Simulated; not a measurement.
# Equation of state of sodium, dhcp

The calculation used DFT, PBE, plane waves (420 eV) with PAW, scalar-relativistic.

The cell is scaled uniformly from the relaxed one, with fractional coordinates and shape fixed. Energies are extrapolated to zero smearing, pressures are those at the given smearing. Magnetic state: spin not included.

| V (Å³/atom) | E − E₀ (meV/atom) | P (GPa) |
| --- | --- | --- |
| 32.620 | 15.8 | 1.27 |
| 34.103 | 6.6 | 0.77 |
| 35.586 | 1.6 | 0.36 |
| 37.069 | 0.0 | 0.02 |
| 38.551 | 1.3 | -0.26 |
| 40.034 | 5.0 | -0.50 |
| 41.517 | 10.7 | -0.69 |

Task: Fit a third-order Birch-Murnaghan equation.

Result: V₀ = 37.09 Å³/atom, B₀ = 7.7 GPa, B₀′ = 3.7.

Time and hardware: 7 timed runs behind this (PBE equation of state) took 5.1 to 8.3 s of wall time each (median 6.9 s), on one thread of Intel Xeon Platinum 8259CL (Skylake/Cascade Lake). Shared hosts; development build.
